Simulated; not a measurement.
**Two states of MnZn₁₁Ru₄**

```xyz
16
Lattice="0.0280 7.5691 -0.0456 3.8650 0.0140 0.0191 1.8862 -1.8383 -7.6366" Properties=species:S:1:pos:R:3 pbc="T T T"
Ru    1.9391    5.6316   -6.0148
Ru    1.9376    2.0793   -6.0930
Ru    3.9758    3.8636   -1.7946
Ru    3.9755    0.2161   -1.8890
Mn    2.0378    0.0429   -7.4909
Zn    5.6876    4.0688   -7.5395
Zn    1.9523    0.0925   -0.1556
Zn    1.8060    3.7381   -0.5096
Zn    1.8608    3.7833   -3.9147
Zn    2.1777    0.0039   -4.0355
Zn    3.6889    5.6096   -4.1321
Zn    3.4281    1.6154   -3.8493
Zn    3.5066   -0.0108   -5.7217
Zn    3.9454    3.8821   -5.7715
Zn    2.1476    1.6036   -1.9876
Zn    1.9610    5.7916   -1.8777
```

Method: r2SCAN; PAW, plane waves to 500 eV, 3×5×3 (shifted by 0, 0.5, 0 steps) mesh, fermi-dirac occupations (width 0.1 eV), atoms fixed.

State A: no moments (no spin polarisation). State B: Ru2 up, Ru3 down, Ru4 down, Mn5 down (collinear spin).

**Question.** Which state is lower, and how do they differ?

**Answer.** State B is lower by 124.0 meV an atom at zero smearing; in free energy at this smearing B lies -117.8 meV an atom from A.

```csv
state,free energy (meV/atom),largest moment in a small sphere (μB),net moment (μB/cell),gap on mesh (eV),pressure (GPa),largest force (eV/Å)
A,117.8,0.00,0.00,metal,6.0,6.21
B,0.0,3.51,4.34,metal,8.8,6.27
```

Origin: a cell with a point defect, so it need not be a known compound. Caveats: the k mesh is coarse if the cell is a metal; atoms or cell far from equilibrium.

Timing: of two timed runs behind this (inputs of 16 atoms), the shorter needed 2.2 min of wall time and the longer 5.7 min, on 2 threads (processor not recorded). The program was a development build.
